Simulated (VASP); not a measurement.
The system is GeSe.

```
CELL_PARAMETERS angstrom
1.93500 1.11717 3.33667
-1.93500 1.11717 3.33667
0.00000 -2.23435 3.33667
ATOMIC_POSITIONS crystal
Ge 0.00778 0.00778 0.00778
Se 0.47122 0.47122 0.47122
```

The cell was built by a generator and needn't be a form met in nature.

```yaml
Program: VASP 6.6.1
Task: relaxation of cell and atoms
Functional: LDA
Potentials_or_basis: VASP PAW LDA potentials, release 64 (Ge_d, Se)
Cutoff: 600 eV
k_mesh: 9 × 9 × 8
Occupations: gaussian, width 0.03 eV
Spin: no spin polarisation
```

At the start: pressure 0.9 GPa; volume 21.64 Å³/atom.

Problem. Where does the relaxation end?

Solution. Over 20 steps the energy falls by 9.8 meV/atom and the volume is 21.30 Å³/atom (-1.6 %); space group R3m (No. 160, to 0.05 Å).

Step by step:
| step | energy change (eV) | largest force (eV/Å) | pressure (GPa) | volume (Å³) |
| --- | --- | --- | --- | --- |
| 1 | 0.0000 | 0.3479 | 0.91 | 43.28 |
| 2 | -0.0088 | 0.1420 | -0.88 | 44.05 |
| 3 | -0.0088 | 0.1371 | -0.83 | 44.08 |
| 4 | -0.0135 | 0.0998 | -0.44 | 43.59 |
| 5 | -0.0170 | 0.0408 | 0.31 | 42.66 |
| 6 | -0.0169 | 0.0350 | 0.60 | 42.55 |
| 7 | -0.0189 | 0.0236 | 0.07 | 42.66 |
| 8 | -0.0190 | 0.0347 | -0.13 | 42.69 |
| 9 | -0.0195 | 0.0132 | 0.13 | 42.56 |
| 10 | -0.0195 | 0.0110 | 0.13 | 42.54 |
| 11 | -0.0195 | 0.0061 | 0.16 | 42.51 |
| 12 | -0.0195 | 0.0088 | 0.14 | 42.53 |
| 13 | -0.0195 | 0.0096 | 0.13 | 42.54 |
| 14 | -0.0196 | 0.0102 | -0.20 | 42.68 |
| 15 | -0.0196 | 0.0110 | 0.03 | 42.63 |
| 16 | -0.0196 | 0.0102 | -0.03 | 42.64 |
| 17 | -0.0196 | 0.0111 | -0.05 | 42.64 |
| 18 | -0.0196 | 0.0112 | -0.05 | 42.63 |
| 19 | -0.0196 | 0.0053 | 0.11 | 42.58 |
| 20 | -0.0196 | 0.0082 | -0.03 | 42.60 |

Final structure:
```
Ge Se
1.0
     1.94608    1.12357    3.24742
    -1.94608    1.12357    3.24742
     0.00000   -2.24714    3.24742
Ge Se
1 1
Cartesian
  0.0000 0.0000 0.0019
  0.0000 0.0000 4.6647
```

Run time: the LDA cell relaxation behind this (2 atoms in its input) needed 11 min of wall time on one MPI rank of AMD EPYC 7R13 (Zen 3). The command was `mpirun -np 1 vasp_std > vasp.out`. The host was shared with other jobs.
